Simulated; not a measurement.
Theory: DFT PBE, scalar-relativistic, plane waves, PAW. Settings: cutoff 420 eV, Γ-centred meshes spaced at most about 0.3 Å⁻¹, and about 0.25 Å⁻¹ or finer for metals (2π included), Gaussian smearing. No spin polarisation.

Temperature and zero-point effects are left out.

Compare these two cells of ZrMo₂C₃, each relaxed at this level.

1.

```
Zr Mo C
1.0
     1.54492    0.89196    8.11553
    -1.54492    0.89196    8.11553
     0.00000   -1.78392    8.11553
Zr Mo C
1 2 3
Direct
  0.00063 0.00063 0.00063
  0.55661 0.55661 0.55661
  0.44200 0.44200 0.44200
  0.27442 0.27442 0.27442
  0.72557 0.72557 0.72557
  0.16744 0.16744 0.16744
```

2.

```
Zr Mo C
1.0
     4.99992   -2.24126    0.00000
     4.99992    2.24126    0.00000
    -1.00622    0.00000    3.01311
Zr Mo C
1 2 3
Cartesian
  0.0000 0.0000 0.0000
  3.0917 0.0000 0.8460
  5.9020 0.0000 2.1671
  1.0717 0.0000 2.0168
  4.9999 0.0000 0.0000
  7.9220 0.0000 0.9963
```

Task: Which is lower in energy, and by how much?

Result: Cell 1 is lower, by 97 meV/atom. Cell 1 has space group R3m (No. 160), 11.2 Å³/atom and no gap on its mesh; cell 2 has Zr and Mo ordered on rock salt sites, space group C2/m (No. 12), 11.3 Å³/atom and no gap. In cell 1, Zr is surrounded by 6 C at 2.28–2.30 Å, 6 Zr at 3.09 Å and 6 Mo at 3.18–3.23 Å; around Mo on its first site lie 6 C at 2.18–2.24 Å, 1 Mo at 2.79 Å, 6 Mo at 3.09 Å and 3 Zr at 3.23 Å; around C on its first site lie 3 Mo at 2.18 Å, 3 Zr at 2.30 Å and 1 C at 2.60 Å; 3 more sites not described. In cell 2, around Zr lie 6 C at 2.24–2.30 Å, 10 Mo at 3.06–3.25 Å and 2 Zr at 3.18 Å; around Mo lie 2 C at 2.09–2.10 Å, 4 C at 2.25–2.35 Å, 5 Mo at 3.05–3.18 Å and 5 Zr at 3.06–3.25 Å; C on a site of symmetry m has 1 Mo at 2.10 Å, 3 Mo at 2.25–2.33 Å and 2 Zr at 2.28–2.30 Å; 1 more site not described. Both come from invented guesses.

Cells relaxed within their symmetry can be saddle points.
